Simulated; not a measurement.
# RuN (F-43m): single point in Python

What energy and properties does RuN (F-43m) have at the given structure? The task is a single point, for RuN (F-43m).

Computed with an electronic-structure code, driven from Python. Level of theory: DFT LDA, plane waves, PAW.

## 1. The system

It takes space group F-43m (No. 216, cubic). Conventional cell: a = 4.564 Å, b = 4.564 Å, c = 4.564 Å, α = 90.00°, β = 90.00°, γ = 90.00°. Ru (site symmetry -43m) has 4 N at 1.98 Å as nearest neighbours. N (site symmetry -43m) is surrounded by 4 Ru at 1.98 Å.

The script holds or builds the structure itself.

## 2. Script

scf.py reads:

```python
"""SCF run for RuN."""

from pathlib import Path
import sys

import dft as az
from ase import Atoms
import numpy as np

atoms = Atoms(
    ["Ru", "N"],
    scaled_positions=[
        (0.0, 0.0, 0.0),
        (0.75, 0.75, 0.75),
    ],
    cell=[
        (0.0, 2.28214, 2.28214),
        (2.28214, 0.0, 2.28214),
        (2.28214, 2.28214, 0.0),
    ],
    pbc=True,
)
structure = az.Crystal.from_ase(atoms)

# functional, basis and sampling
calc = (
    structure.calculation()
    .occupations("methfessel_paxton", width=0.15)
    .initial_density(normalization="atom")
    .functional("lda")
    .scf(tolerance=1e-05)
    .kpoints(length=22)
    .basis(420, density_ratio=4)
    .compute(forces=True, band_table=True, density=True, potential=True, electron_localization_function=True, output_files={"volumetric_format": "npy"})
)
try:
    outcome = calc.run(threads=1, pin="off")
except az.NonConvergedError as error:
    sys.exit(f"no convergence: {error}")
except az.RefusalError as error:
    sys.exit(f"input refused: {error}")
report = outcome.report

for key in ("converged", "n_iterations", "n_electrons", "n_kpoints", "n_pw", "n_symmetry_ops", "free_energy_ev", "fermi_energy_ev"):
    print(f"{key:18s} {report[key]}")

# forces in eV per angstrom
forces = np.array(report["forces_ev_ang"])
norms = np.linalg.norm(forces, axis=1)
print("largest force {:.4f} eV/A on atom {}".format(norms.max(), norms.argmax()))
print(np.array2string(forces, precision=4, suppress_small=True))

edges = report.get("band_edges_ev")
if edges:
    print(f"band edges on the mesh: {edges[0]:.3f} and {edges[1]:.3f} eV, gap {edges[1] - edges[0]:.3f} eV")
else:
    print("no band edges reported; Fermi level", round(report["fermi_energy_ev"], 3), "eV")

print(calc.to_yaml())

terms = report["components"]
print({name: round(terms[name], 3) for name in ("e_kinetic", "e_hartree", "e_xc", "e_local", "e_nonlocal")})

folder = Path(outcome.write_results("fields"))
for name in sorted(p.name for p in folder.glob("*.npy")):
    field = np.load(folder / name)
    print(f"{name:16s} {str(field.shape):16s} min {field.min():10.4f}  mean {field.mean():10.4f}  max {field.max():10.4f}")
```

## 3. Launch

The run is started by

```
python scf.py
```

What it wrote:

```text
DeckWarning: scf.convergence.dr2_threshold = 1e-5 eV is looser than this run's default, which is 1e-7 eV or tighter. The error in the forces grows as the threshold's square root, so leave the key out unless less accurate forces are enough
converged          True
n_iterations       6
n_electrons        21.0
n_kpoints          29
n_pw               459
n_symmetry_ops     24
free_energy_ev     -6131.77524756292
fermi_energy_ev    15.836429795864682
largest force 0.0000 eV/A on atom 1
[[-0. -0.  0.]
 [-0. -0.  0.]]
no band edges reported; Fermi level 15.836 eV
crystal:
  lattice:
    - [0.0, 2.28214, 2.28214]
    - [2.28214, 0.0, 2.28214]
    - [2.28214, 2.28214, 0.0]
  atoms:
    - { symbol: Ru, position: [0.0, 0.0, 0.0] }
    - { symbol: "N", position: [0.75, 0.75, 0.75] }
basis:
  ecutwfc: 420.0
  ecutrho_ratio: 4
kpoints:
  mp_grid:
    grid: [8, 8, 8]
hamiltonian:
  xc: lda
scf:
  convergence:
    dr2_threshold: 1.0e-05
  occupations:
    method: methfessel_paxton
    width: 0.15
  initial_density:
    normalization: atom
output:
  write_density: true
  write_potential: true
  volumetric_format: npy
  elf: true
  forces: true
  eigenvalues: true

{'e_kinetic': 641.303, 'e_hartree': 600.538, 'e_xc': -246.595, 'e_local': -1830.86, 'e_nonlocal': 397.419}
elf.npy          (24, 24, 24)     min     0.0161  mean     0.3121  max     0.8141
rho.npy          (24, 24, 24)     min     0.0436  mean     0.8834  max    10.1223
v_es.npy         (24, 24, 24)     min  -111.9119  mean     5.6168  max    19.6293
v_tot.npy        (24, 24, 24)     min  -138.7154  mean    -6.9672  max    13.5425
```

(Warnings from the package without file and line.)

Wall time 3.9 s (1 thread, shared host).

Lines on the test bed's own set-up are left out of the output.

## 4. What the engine kept of the run

From the engine's report, whether the script printed it or not:

```tsv
item	value
SCF cycles in all	6
k-points solved	29
plane waves	459
bands	15
valence electrons	21
free energy (eV)	-6131.77525
Fermi level (eV)	15.836
```

## 5. Fields in real space

The maps below are laid out on this run's own conventional cell (a, b, c = 4.564, 4.564, 4.564 Å).

Density in a lattice plane of the grid's cell (edges 4.56 and 4.56 Å, at 0.000 of the third edge), which holds Ru.

Ten even steps from ' ' (0.05 e/Å³) to '@' (10.10 e/Å³):
```
@@%%##==..                              ::==##%%
##**==::..                              ..::==**
----::..                                  ..::--
....                                          ..
                                                
                      ......                    
                  ..::------::..                
                ..::==**##**==::..              
                ..==##%%@@%%##==::              
                ::++%%@@@@@@%%++::              
                ::==##%%@@%%##==..              
                ..::==**##**==::..              
                  ..::------::..                
                      ......                    
                                                
....                                          ..
----::..                                  ..::--
##**==::..                              ..::==**
@@%%##==::                              ..==##%%
@@@@%%++::                              ::++%%@@
```
Columns run along the first of these edges and rows up along the second, over one cell in 24 and 20 even steps from the bottom left corner. Atoms in the plane (fractional): Ru at (0.00, 0.00), Ru at (0.50, 0.50).

ELF in the same plane.

Ten even steps from '0' (0.02) to '9' (0.75):
```
568975321000000012357986
998643221100000112234689
986422222111111122222468
654222332212221223322245
332223432223332223432223
221223322245654222332212
111122222468986422222111
000112234689998643221100
000012357986568975321000
000012369984148996321000
000012357986568975321000
000112234689998643221100
111122222468986422222111
221223322245654222332212
332223432223332223432223
654222332212221223322245
986422222111111122222468
998643221100000112234689
568975321000000012357986
148996321000000012369984
```
Columns run along the first of these edges and rows up along the second, over one cell in 24 and 20 even steps from the bottom left corner. Atoms in the plane (fractional): Ru at (0.00, 0.00), Ru at (0.50, 0.50).

Both are smooth fields of the valence electrons: close to the nuclei they are not physical.

Maxima of ELF outside the ion cores: 0.82 in the shell around N, 0.6 Å from N.

## 6. The command-line twin

Run from a file, the same calculation prints its log.

input.yaml reads:

```yaml
crystal:
  lattice:
    - [0.0, 2.28214, 2.28214]
    - [2.28214, 0.0, 2.28214]
    - [2.28214, 2.28214, 0.0]
  atoms:
    - { symbol: Ru, position: [0.0, 0.0, 0.0] }
    - { symbol: "N", position: [0.75, 0.75, 0.75] }
basis:
  ecutwfc: 420.0
  ecutrho_ratio: 4
kpoints:
  mp_grid: { grid: [8, 8, 8] }
hamiltonian:
  xc: lda
scf:
  convergence: { dr2_threshold: 1.0e-05 }
  occupations: { method: methfessel_paxton, width: 0.15 }
  initial_density: { normalization: atom }
output:
  write_density: true
  write_potential: true
  volumetric_format: npy
  elf: true
  forces: true
  eigenvalues: true
```

The run is started by

```
dft run input.yaml --threads 1 --pin off --max-ram 3072MiB --backend cpu --events-out ev --progress --plain --runs-dir out
```

What it wrote, cut to the lines that bear on the results:

```text
Warning: scf.convergence.dr2_threshold = 1e-5 eV is looser than this run's default, which is 1e-7 eV or tighter. The error in the forces grows as the threshold's square root, so leave the key out unless less accurate forces are enough
Warning: RAYON_NUM_THREADS=1 ignored (pool sized by the plan → 1); use --threads N
[...]
Pseudopotentials: kind: paw
Pseudopotential: Ru, paw, valence charge 16, recommended cutoff 420 eV (normal), Ru.paw
Pseudopotential: N, paw, valence charge 5, recommended cutoff 420 eV (normal), N.paw
Functional definition: SPW92
[...]
Crystal: 2 atoms, lattice volume = 23.772 Å³
Basis set: ecut = 420 eV, 459 PW (Γ)
Bands: 15, of which v1, the nominal top of the filled ones, is band 11 counted from 1 (10 counted from 0)
Symmetry: 24 space group operations
Space group: F-43m (ITA 216), of the structure as read, at distance tolerance 2.9e-5 Å
k-points: 29 of 512 (time reversal used)
[...]
SCF iter   1: F=—  HF=-6134.122579 eV  |F-HF|=—  |Δ(HF+E_count)|=         —  Δρ=2.04e-1  dr2=1.13e1  ethr=3.10e-3  ⟨swp⟩=5.0  Hψ=2018  notcnv=0
[...]
SCF iter   6: F=-6131.775248 eV  HF=-6131.775248 eV  |F-HF|=4.61e-7  |Δ(HF+E_count)|=   1.23e-5  S|Δr|=    0.00e0  Δρ=1.25e-4  dr2=1.37e-6  ethr=4.76e-8  ⟨swp⟩=12.0  Hψ=3816  notcnv=0
[...]
SCF converged after 6 iterations
Stability not checked: this state was not tested for a lower state beside it, because cold or Methfessel-Paxton smearing, or corrected tetrahedra, fill the levels in a way that the test cannot read (fill_not_monotonic; see scf.lower_state_search)
Free energy (F): -6131.775248 eV
[...]
E sigma→0 (E₀):  -6131.774364 eV
Entropy (-TS):   -0.003534 eV (-1.767 meV/atom)
Fermi energy:    15.836430 eV
[...]
--- Forces (eV/Å), atoms counted from 1 ---
  atom   1  Ru    -0.00000000    -0.00000000     0.00000000
  atom   2  N     -0.00000000    -0.00000000     0.00000000
[...]
--- Band table (eV; the first three rows and the last of 29) ---
  k-point 0: bands = ["-57.1974", "-27.2064", "-27.2064", "-27.2064", "-0.6672", "8.9071", "8.9071", "8.9071", "14.2599", "14.2599", "17.1335", "20.1618", "20.1618", "20.1618", "30.4033"]
[...]
```

It took 2.7 s on 1 thread of an x86-64 CPU, shared host; peak memory 0.33 GiB.

Script and command line differ by 0.000 meV in the energy.

## 7. Summary of results

```
                     quantity                               value
                  free energy  -6131.7752 eV (-3065.8876 eV/atom)
              gap on the mesh                                none
                largest force                          0.000 eV/Å
highest ELF outside the cores         0.82, in the shell around N
```

What this shows: Filled and empty levels meet on the mesh: no gap at this level. All forces vanish by symmetry. Reading the output:
- Spin is left out of this run.
- The energy terms are those on the plane-wave grid, with the one-centre PAW part apart; the terms shown are only some of the summands, so they needn't add up to F.
- For a metal this k-point mesh is coarse: on a finer one energies can move by several to tens of meV an atom and pressures by half a GPa or more, differences at one mesh by less.
- Only differences from the Fermi energy are physical; the zero of the scale is a convention.
- Densities and potentials on the grid are those of the valence electrons, and inside the cores they hang on the potentials used.
- The structure comes from a database of computed cells and needn't be a stable or known phase.
- Levels are Kohn-Sham eigenvalues on this mesh, without spin-orbit coupling.
